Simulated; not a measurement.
A generator proposed this cell of TiWN2.

Space group P-6m2 (No. 187). a = 3.133 Å, b = 3.133 Å, c = 6.136 Å, α = 90.00°, β = 90.00°, γ = 120.00°
| atom | site | symmetry | x | y | z |
| --- | --- | --- | --- | --- | --- |
| Ti | 1a | -6m2 | 0.0000 | 0.0000 | 0.0000 |
| W | 1b | -6m2 | 0.0000 | 0.0000 | 0.5000 |
| N | 2i | 3m. | 0.6667 | 0.3333 | 0.7500 |

Computed with DFT PBE, scalar-relativistic, plane waves, PAW. Cutoff 420 eV; k points 6×6×4 on the computed 4-atom cell (Γ-centred); Gaussian smearing, width 0.10 eV; collinear spin from starting moments 1.0 0.0 0.0 0.0 μB.

Energies over the elements count from the elements' standard structures at the same level (N₂ as a molecule), with no fitted energy shifts.

Task: How far from equilibrium is it?

Result: The pressure is -49.2 GPa (the mean over three directions, positive in compression), the largest force is 1.37 eV/Å, and the energy is −0.37 eV/atom against the elements. The shortest distance is 2.37 Å.

Task: Is it a good guess?

Result: A rough one: relaxing gains about 0.61 eV/atom (the start's value is from the coarse mesh, so the gain is rough) in 15 ionic steps and ends at −0.99 eV/atom on the finer mesh. The symmetry stays P-6m2 (No. 187). The volume per atom shrinks by 23.2 %, from 13.0 to 10.0 Å³. The shortest distance goes from 2.37 Å (Ti–N and W–N) to 2.14 Å (W–N). Conventional cell: a = 2.869 Å, c = 5.623 Å. Ti has 6 N at 2.20 Å, 2 W at 2.81 Å and 6 Ti at 2.87 Å; around W lie 6 N at 2.14 Å, 2 Ti at 2.81 Å and 6 W at 2.87 Å; N has 3 W at 2.14 Å and 3 Ti at 2.20 Å.

The last run used an 18×18×8 mesh (in the run's order of axes) for its 4-atom cell and Gaussian smearing of 0.10 eV. Spin–orbit coupling, which can matter for W, is left out. The relaxation can't lower the symmetry of the start, and the grade says only how near the guess is to its own end. A structure relaxed within its symmetry needn't be a true minimum.

Wall time of the runs with 4 atoms in the input, where recorded: PBE single point, 5.1 s; PBE cell relaxation (2 runs), 32 to 53 s each. They ran on one thread of Intel Xeon 6975P-C (Granite Rapids). Launch command: `dft run input.yaml --threads 1 --pin off --max-ram 2560MiB --backend cpu --events-out ev --progress --plain --runs-dir out`. The times give a sense of scale, and aren't a controlled comparison. The hosts were shared, and the program was a development build.
